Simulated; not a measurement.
Here is an unrelaxed guess for HfZr₃Te₈.

```cif
data_structure
_symmetry_space_group_name_H-M 'P 1'
_symmetry_Int_Tables_number 1
_cell_length_a 7.7230
_cell_length_b 7.7230
_cell_length_c 9.4785
_cell_angle_alpha 127.669
_cell_angle_beta 127.669
_cell_angle_gamma 60.000
_cell_volume 346.92
loop_
_atom_site_label
_atom_site_type_symbol
_atom_site_fract_x
_atom_site_fract_y
_atom_site_fract_z
_atom_site_occupancy
Zr1 Zr 0.50000 0.50000 0.00000 1
Zr2 Zr 0.50000 0.00000 0.00000 1
Zr3 Zr 0.00000 0.50000 0.00000 1
Hf1 Hf 0.00000 0.00000 0.00000 1
Te1 Te 0.20674 0.20674 0.74681 1
Te2 Te 0.70674 0.70674 0.74681 1
Te3 Te 0.70674 0.20674 0.74681 1
Te4 Te 0.20674 0.70674 0.74681 1
Te5 Te 0.29326 0.79326 0.25319 1
Te6 Te 0.79326 0.29326 0.25319 1
Te7 Te 0.79326 0.79326 0.25319 1
Te8 Te 0.29326 0.29326 0.25319 1
```

Method: DFT PBE, scalar-relativistic, plane waves, PAW. Plane waves to 420 eV, a k mesh through Γ of 4×4×4 on the computed 12-atom cell and Gaussian smearing (0.10 eV); no spin polarisation.

Formation energies are uncorrected and refer to the elements' standard structures at the same level.

Problem. What does a single point on this coarse mesh give?

Solution. The pressure is 8.0 GPa (the mean over three directions, positive in compression), the largest force is 1.42 eV/Å, and the energy is −0.80 eV/atom against the elements. The shortest distance is 2.80 Å.

Problem. Is it a good guess?

Solution. A fair one: relaxing gains under 0.1 eV/atom (the start's value is from the coarse mesh, so the gain is rough) in 11 ionic steps and ends at −0.88 eV/atom on the finer mesh. The symmetry stays C2/m (No. 12). The volume per atom grows by 11.6 %, from 28.9 to 32.3 Å³. The shortest distance goes from 2.80 Å (Hf–Te and Zr–Te) to 2.90 Å (Hf–Te). Conventional cell: a = 13.755 Å, b = 7.942 Å, c = 9.876 Å, β = 134.1°. Zr on a site of symmetry 2/m has 6 Te at 2.92 Å; Hf has 6 Te at 2.90 Å; Te on a site of symmetry m is surrounded by 3 Zr at 2.92 Å; 3 more sites not described.

The last run used a 6×6×6 mesh for its 12-atom cell and Gaussian smearing of 0.10 eV. Weakly bound directions are ill-defined at this level, which has no dispersion term. Spin–orbit coupling, which can matter for Hf and Te, is left out. The reference form of Te is held partly by dispersion forces, which this level lacks. The relaxation can't lower the symmetry of the start, and the grade says only how near the guess is to its own end. Symmetry constrained the relaxation, so the result can be a saddle point.

Wall time of the runs with 12 atoms in the input, where recorded: PBE single point (2 runs), 59 s to 2.7 min each; PBE cell relaxation (2 runs), 5.8 to 8.1 min each. They ran on 4 threads of Intel Xeon at 2.5 GHz (Skylake/Cascade Lake). Launch command: `dft run input.yaml --threads 4 --pin off --max-ram 8192MiB --backend cpu --events-out ev --progress --plain --runs-dir out`. Each time covers all that its run computed. The hosts were shared with other jobs. The program was a development build.
